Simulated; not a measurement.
**Structure relaxation of Zr3O**

Computed with DFT PBE, scalar-relativistic, plane waves, PAW. Cutoff 420 eV, Γ-centred k mesh, Gaussian smearing, no spin polarisation in the final step.

Zr3O was placed on the anti-BiF3 (D0_3) structure type (Fm-3m, No. 225), with O in place of Bi, Zr in place of F, at a guessed volume.

```
CELL_PARAMETERS angstrom
0.00000 3.37584 3.37584
3.37584 0.00000 3.37584
3.37584 3.37584 0.00000
ATOMIC_POSITIONS crystal
Zr 0.50000 0.50000 0.50000
Zr 0.25000 0.25000 0.25000
Zr 0.75000 0.75000 0.75000
O 0.00000 0.00000 0.00000
```

Steps on the 12×12×12 mesh (4 atoms). 4 of 5 steps are shown, and the free energy counts from the last. Trial steps that were taken back and renewals of the plane-wave basis can be among the rows.

| step | ΔF (meV/atom) | V (Å³/atom) | P (GPa) |
| --- | --- | --- | --- |
| 1 | 6.5 | 19.24 | -2.98 |
| 2 | 15.5 | 17.54 | 5.63 |
| 3 | -0.5 | 18.62 | -0.22 |
| 5 | 0.0 | 18.57 | -0.05 |

A final relaxation ran on a 12×12×12 mesh. The relaxed crystal, Fm-3m (No. 225):

Space group Fm-3m (No. 225). a = 6.672 Å, b = 6.672 Å, c = 6.672 Å, α = 90.00°, β = 90.00°, γ = 90.00°
```tsv
atom	site	symmetry	x	y	z
Zr	4b	m-3m	0.5000	0.0000	0.0000
Zr	8c	-43m	0.2500	0.7500	0.7500
O	4a	m-3m	0.0000	0.0000	0.0000
```

```json
{
  "Volume per atom": "18.57 Å³",
  "Density": "6.48 g/cm³",
  "Energy over the elements": "0.32 eV/atom",
  "Gap on the 12×12×12 mesh": "0 eV (a metal)"
}
```

Energies over the elements count from the elements' standard structures at the same level (O₂ as a molecule), with no empirical corrections.

The final run used a 12×12×12 mesh on its 4-atom cell and 0.10 eV smearing. The k mesh leaves about 4 meV/atom of noise in metals.

Symmetry constrained the relaxation, so the result can be a saddle point.

Cost: 2 runs of about 0.69 core-minutes in all, on Arm Neoverse V2 (shared hosts).